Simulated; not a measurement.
## Polymorphs and borrowed structures of Bi2Se3

Bi2Se3 was placed in 3 structures, borrowed from other compounds or built from prototypes, and relaxed with PBEsol and then r2SCAN+rVV10 in a PAW code, symmetry kept. Energies are static, from a final single point; gaps are the least over its mesh and special points. Simulated, non-magnetic, generated structures, which need not be known phases.

| start | ends in | volume (Å³/atom) | energy, r2SCAN+rVV10 (meV/atom) | gap, r2SCAN+rVV10 (eV) | shaken (PBEsol) |
| --- | --- | --- | --- | --- | --- |
| La2O3 type (No. 164) | P-3m1 | 29.57 | 4 | 0.74 | returns (10 atoms) |
| Sc2Se3 type (No. 15) | C2/c | 30.65 | 69 | 0.62 | not tested |
| tetradymite | R-3m | 28.97 | 0 | 0.59 | returns (10 atoms) |

Energies count from the lowest cell; the last column tells what a randomly displaced small cell does when relaxed without symmetry, which tests only the distortions that fit it.

The two lowest cells, from tetradymite and La2O3 type (No. 164), differ by 4 meV an atom, too little for a functional to decide. Other structures, not tried here, could lie lower.

The cells in order of energy (the first three):
- tetradymite: R-3m, 28.97 Å³ an atom. Bi has 6 Se at 2.85–3.07 Å; Se has 3 Bi at 2.85 Å; Se has 6 Bi at 3.07 Å.
- La2O3 type (No. 164): P-3m1, 29.57 Å³ an atom. Bi has 6 Se at 2.85–3.07 Å; Se has 3 Bi at 2.85 Å; Se has 6 Bi at 3.07 Å.
- Sc2Se3 type (No. 15): C2/c, 30.65 Å³ an atom. Around Bi lie 6 Se at 2.92–2.94 Å; around Bi lie 6 Se at 2.80–3.10 Å; around Se lie 4 Bi at 2.80–3.10 Å; around Se lie 4 Bi at 2.92–2.93 Å.

The lowest symmetric cell:
```xyz
5
Lattice="2.0706 1.1954 9.7546 -2.0706 1.1954 9.7546 0.0000 -2.3909 9.7546" Properties=species:S:1:pos:R:3 pbc="T T T"
Bi    0.0000    0.0000   11.6871
Bi    0.0000    0.0000   17.5767
Se    0.0000    0.0000    6.2647
Se    0.0000    0.0000   22.9991
Se    0.0000    0.0000    0.0000
```

Spin-orbit coupling is left out; in compounds of Pb, Bi, Tl or Hg it can lower a gap by up to about 1 eV, split its edges or invert the bands.

Wall-clock times with 5 to 10 atoms in the input: r2SCAN+rVV10 single point (3 runs), 27 to 56 s each on 2 to 4 threads; PBEsol relaxation (5 runs), 22 s to 7.5 min each on 2 to 4 threads, plus one NVIDIA H100 GPU for one of the runs; r2SCAN+rVV10 relaxation (3 runs), 78 s to 2.1 min each on 2 to 4 threads. They ran on 2 to 4 threads of AMD EPYC 7R13 (Zen 3) or Arm Neoverse V2, plus one NVIDIA H100 GPU for one of the runs. The times give a sense of scale, and aren't a controlled comparison. The hosts were shared, and the program was a development build.
